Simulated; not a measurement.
All numbers below come from an electronic-structure code, DFT PBE, scalar-relativistic, plane waves, PAW. Settings: cutoff 420 eV, Γ-centred meshes spaced at most about 0.3 Å⁻¹, and about 0.25 Å⁻¹ or finer for metals (2π included), Gaussian smearing. No spin polarisation in the final relaxations.

All energies are static (0 K, no zero-point motion).

Two relaxed structures of Al4Ni3Pt:

A.

```cif
data_structure
_symmetry_space_group_name_H-M 'P4/mmm'
_symmetry_Int_Tables_number 123
_cell_length_a 5.8752
_cell_length_b 5.8752
_cell_length_c 2.9682
_cell_angle_alpha 90.000
_cell_angle_beta 90.000
_cell_angle_gamma 90.000
_cell_volume 102.46
loop_
_atom_site_label
_atom_site_type_symbol
_atom_site_symmetry_multiplicity
_atom_site_Wyckoff_symbol
_atom_site_fract_x
_atom_site_fract_y
_atom_site_fract_z
_atom_site_occupancy
Al1 Al 4 k 0.24012 0.24012 0.50000 1
Ni1 Ni 1 a 0.00000 0.00000 0.00000 1
Ni2 Ni 2 f 0.00000 0.50000 0.00000 1
Pt1 Pt 1 c 0.50000 0.50000 0.00000 1
```

B.

```cif
data_structure
_symmetry_space_group_name_H-M 'P4/mmm'
_symmetry_Int_Tables_number 123
_cell_length_a 4.1462
_cell_length_b 4.1462
_cell_length_c 5.9655
_cell_angle_alpha 90.000
_cell_angle_beta 90.000
_cell_angle_gamma 90.000
_cell_volume 102.55
loop_
_atom_site_label
_atom_site_type_symbol
_atom_site_symmetry_multiplicity
_atom_site_Wyckoff_symbol
_atom_site_fract_x
_atom_site_fract_y
_atom_site_fract_z
_atom_site_occupancy
Al1 Al 4 i 0.00000 0.50000 0.26183 1
Ni1 Ni 1 b 0.00000 0.00000 0.50000 1
Ni2 Ni 1 c 0.50000 0.50000 0.00000 1
Ni3 Ni 1 d 0.50000 0.50000 0.50000 1
Pt1 Pt 1 a 0.00000 0.00000 0.00000 1
```

**Question.** Which would you expect to be lower, and how large is the difference?

**Answer.** B is lower, by 7 meV/atom. A has space group P4/mmm (No. 123), 12.8 Å³/atom and no gap on its mesh; B has space group P4/mmm (No. 123), 12.8 Å³/atom and no gap. In A, Al is surrounded by 6 Ni at 2.49–2.55 Å, 2 Pt at 2.62 Å and 6 Al at 2.82–3.05 Å; Ni on a site of symmetry 4/mmm has 8 Al at 2.49 Å and 6 Ni at 2.94–2.97 Å; Pt is surrounded by 8 Al at 2.62 Å, 4 Ni at 2.94 Å and 2 Pt at 2.97 Å; 1 more site not described. In B, Al has 6 Ni at 2.51–2.60 Å, 2 Pt at 2.60 Å, 5 Al at 2.84–2.93 Å and 1 Al at 3.12 Å; around Ni on its first site lie 8 Al at 2.51 Å, 4 Ni at 2.93 Å and 2 Pt at 2.98 Å; Pt has 8 Al at 2.60 Å and 6 Ni at 2.93–2.98 Å; 2 more sites not described. Both come from invented guesses.

The k mesh leaves some 4 meV/atom of noise in the energy of each metallic cell. These runs have no spin–orbit coupling, which can matter for Pt. Trial moments died out on the coarse mesh in P4/mmm; another magnetic start might hold. Cells relaxed within their symmetry can be saddle points.

Wall time of the runs with 8 atoms in the input, where recorded: PBE single point (2 runs), 70 to 89 s each; PBE cell relaxation (2 runs), 4.7 to 6.4 min each. They ran on one thread of Intel Xeon at 2.5 GHz (Skylake/Cascade Lake). Launch command: `dft run input.yaml --threads 1 --pin off --max-ram 2560MiB --backend cpu --events-out ev --progress --plain --runs-dir out`. The times give a sense of scale, and aren't a controlled comparison. The hosts were shared with other jobs. The program was a development build.
